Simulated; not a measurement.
Is this Sn3C5 stable against decomposition?

The calculation used DFT PBE, scalar-relativistic, plane waves, PAW. All cells share a 420 eV cutoff and Γ-centred k meshes spaced about 0.3 Å⁻¹ or finer (0.25 for metals, 2π included). No spin polarisation.

Formation energies are uncorrected and refer to the elements' standard structures at the same level. The references include grey tin.

All energies are static (0 K, no zero-point motion). Weakly bound directions are ill-defined at this level, which has no dispersion term. The reference form of C is held partly by dispersion forces, which this level lacks.

The competitors are the elements and 1 reference phase of this chemical system (from databases or known types: SnC2), relaxed at the same level; other known phases may be missing.

The candidate was reached from: a cell proposed by chemical analogy.

```cif
data_structure
_symmetry_space_group_name_H-M 'Cmmm'
_symmetry_Int_Tables_number 65
_cell_length_a 4.2637
_cell_length_b 12.3191
_cell_length_c 13.1606
_cell_angle_alpha 90.000
_cell_angle_beta 90.000
_cell_angle_gamma 90.000
_cell_volume 691.26
loop_
_atom_site_label
_atom_site_type_symbol
_atom_site_symmetry_multiplicity
_atom_site_Wyckoff_symbol
_atom_site_fract_x
_atom_site_fract_y
_atom_site_fract_z
_atom_site_occupancy
Sn1 Sn 8 n 0.50000 0.15875 0.66869 1
Sn2 Sn 4 j 0.00000 0.12556 0.50000 1
C1 C 4 g 0.33325 0.00000 0.00000 1
C2 C 8 p 0.16675 0.10000 0.00000 1
C3 C 8 p 0.33326 0.20000 0.00000 1
```

Question: Into what would it decompose?

Answer: Its formation energy is 0.106 eV/atom. The lowest competing mixture at this composition is this:

```
phase  space group   source  share of atoms  ΔE_f (eV/atom)
   Sn            -  element          0.3750           0.000
    C            -  element          0.6250         -0.0002
```

The lowest database cell of C (-0.0002) lies slightly below the reference, hence the non-zero entry.

The mixture lies at 0.000 eV/atom, and the candidate lies 106 meV/atom above it. The candidate matches no cell in the subsets of the Crystallography Open Database and the Materials Project at hand. It is metastable at best. Phonons aren't part of this comparison. It holds C–C nets (shortest 1.42 Å).
